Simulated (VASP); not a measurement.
Crystal: RhO2.

```
Rh O
1.0
     0.00000    2.39676    2.39676
     2.39676    0.00000    2.39676
     2.39676    2.39676    0.00000
Rh O
1 2
Direct
  0.00000 0.00000 0.00000
  0.25000 0.25000 0.25000
  0.75000 0.75000 0.75000
```

The cell comes from a database or a generator and needn't be the stable form of this composition.

| Property | Result |
| --- | --- |
| Program | VASP 6.6.1 |
| Task | relaxation of cell and atoms |
| Functional | AM05 |
| Potentials or basis | VASP PAW PBE potentials, release 64 (Rh_pv, O) |
| Cutoff | 600 eV |
| k mesh | 10 × 10 × 10 |
| Occupations | fermi-dirac, width 0.05 eV |
| Spin | no spin polarisation |

At the start: pressure 9.2 GPa; volume 9.18 Å³/atom.

How do energy, volume and symmetry change on relaxing?

Over 3 steps the energy falls by 8.0 meV/atom and the volume is 9.47 Å³/atom (+3.1 %); space group Fm-3m (No. 225, to 0.05 Å).

Step by step:
```
step  energy change (eV)  largest force (eV/Å)  pressure (GPa)  volume (Å³)
   1              0.0000                0.0000            9.23        27.54
   2              0.0245                0.0000          -11.35        29.70
   3             -0.0239                0.0000           -0.10        28.40
```

Final structure:
```
CELL_PARAMETERS angstrom
0.00000 2.42158 2.42158
2.42158 0.00000 2.42158
2.42158 2.42158 0.00000
ATOMIC_POSITIONS crystal
Rh 0.00000 0.00000 0.00000
O 0.25000 0.25000 0.25000
O 0.75000 0.75000 0.75000
```

Caveat: the PAW data sets were made with another functional, which shifts forces and pressure a little; an odd number of electrons without spin polarisation forces a metal; a magnetic or distorted state may lie lower.

Cost: the AM05 cell relaxation behind this (3 atoms in its input) took 46 s (wall time) on one MPI rank of Intel Xeon 6975P-C (Granite Rapids). Command: `mpirun -np 1 vasp_std > vasp.out`. The host was shared with other jobs, which can slow a run.
